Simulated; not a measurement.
# NiTe (Imgreite): the cost of one run

Method: DFT PBE+U (U_eff = 6.2 eV on Ni 3d), scalar-relativistic, plane waves, PAW.

These runs use a low cutoff (300 eV) and a coarse mesh on purpose, to show what cheap settings give: their numbers aren't properties of the material.

4 further runs of the same task are left out: 4 that didn't finish.

## Step 1: The starting structure

Symmetry: P6_3/mmc, No. 194, hexagonal system. Conventional cell: a = 3.957 Å, b = 3.957 Å, c = 5.354 Å, α = 90.00°, β = 90.00°, γ = 120.00°. Around Ni (site symmetry -3m) lie 6 Te at 2.65 Å and 2 Ni at 2.68 Å. Around Te (site symmetry -6m2) lie 6 Ni at 2.65 Å.

Structure file:

```
Ni Te
1.0
     3.95700    0.00000    0.00000
    -1.97850    3.42686    0.00000
     0.00000    0.00000    5.35400
Ni Te
2 2
Direct
  0.00000 0.00000 0.00000
  0.00000 0.00000 0.50000
  0.33333 0.66667 0.25000
  0.66667 0.33333 0.75000
```

Starting moments: Ni 2.00 μB.

## Step 2: A coarse mesh, to find the state of the open shells

Input file input.yaml:

```yaml
crystal:
  lattice:
    - [3.957, 0.0, 0.0]
    - [-1.9785, 3.4268625228, 0.0]
    - [0.0, 0.0, 5.354]
  atoms:
    - { symbol: Ni, position: [0.0, 0.0, 0.0], spin: 2.0 }
    - { symbol: Ni, position: [0.0, 0.0, 0.5], spin: 2.0 }
    - { symbol: Te, position: [0.3333333333, 0.6666666667, 0.25] }
    - { symbol: Te, position: [0.6666666667, 0.3333333333, 0.75] }
basis:
  ecutwfc: 300
  ecutrho_ratio: 4
kpoints:
  mp_grid: { grid: [4, 4, 3] }
hamiltonian:
  xc: pbe
  hubbard: { sites: [{ species: Ni, l: d, u_eff: 6.2 }] }
scf:
  occupations: { method: gaussian, width: 0.05 }
output:
  forces: true
  stress: true
  eigenvalues: true
  populations: true
  hubbard: { sites: [{ species: Ni, l: d }] }
magnetization:
  spin_polarized: true
```

Command:

```sh
> dft run input.yaml --threads 1 --pin off --max-ram 2560MiB --backend cpu --events-out ev --progress --plain --runs-dir out
```

Q: Estimate wall time and peak memory on 1 thread of AMD EPYC (Zen 3), shared host.

About 12 min, with a peak of 0.66 GiB.
